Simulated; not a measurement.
The elements of this relaxed trial crystal are hidden behind letters.

```
lattice vectors (Å)
   4.0774    0.0000    0.0000
   0.0000    4.0774    0.0000
   0.0000    0.0000   26.1175
fractional positions
X 0.0000 0.5000 0.5331
X 0.5000 0.0000 0.4669
X 0.5000 0.0000 0.5948
X 0.0000 0.5000 0.4052
X 0.0000 0.5000 0.7959
X 0.5000 0.0000 0.7231
X 0.0000 0.5000 0.9405
X 0.5000 0.0000 0.0595
X 0.0000 0.5000 0.1511
X 0.5000 0.0000 0.8489
X 0.5000 0.0000 0.2041
X 0.0000 0.5000 0.2769
X 0.5000 0.0000 0.3389
X 0.0000 0.5000 0.6611
Z 0.0000 0.5000 0.0481
Z 0.5000 0.0000 0.9519
```

Theory: DFT PBE, scalar-relativistic, plane waves, PAW. Settings of the last relaxation (16-atom cell): 420 eV, 8×8×2 k points, Gaussian smearing of 0.10 eV, no spin polarisation.

| Quantity | Value |
| --- | --- |
| Space group | P4/nmm (No. 129) |
| Conventional cell | a = 4.077 Å, c = 26.118 Å |
| Volume per atom | 27.14 Å³ |
| Density | 6.39 g/cm³ |
| Energy over the elements | −0.06 eV/atom |
| Gap on the 8×8×2 mesh of the 16-atom cell | 0 eV (a metal) |

Energies are uncorrected and count from the elements' standard states at the same level.

Problem. X is a p-block element of period 5 and Z is a p-block element of period 3. Which elements are they?

Solution. X = In, Z = S, so the formula is In7S. Density times volume gives a mean mass of 6.39 × 27.14/1.6605 = 104.4 u per atom, and this set has 104.5 u. In on its first site is surrounded by 10 In at 3.30–3.36 Å and 4 In at 4.08 Å; around In on its second site lie 10 In at 3.30–3.36 Å and 4 In at 4.08 Å; S has 6 In at 2.69–2.90 Å; 5 more sites not described. Other sets within the hints have nearly the same mass, so mass alone doesn't settle it; this one was computed.

Symmetry constrained the relaxation, so the result can be a saddle point.

Cost: of two of the runs behind this (PBE cell relaxation; inputs of 16 atoms), the shorter took 66 s of wall time and the longer 6.5 min, on one thread of Intel Xeon 6975P-C (Granite Rapids). Launch command: `dft run input.yaml --threads 1 --pin off --max-ram 2560MiB --backend cpu --events-out ev --progress --plain --runs-dir out`. The hosts were shared, and the program was a development build.
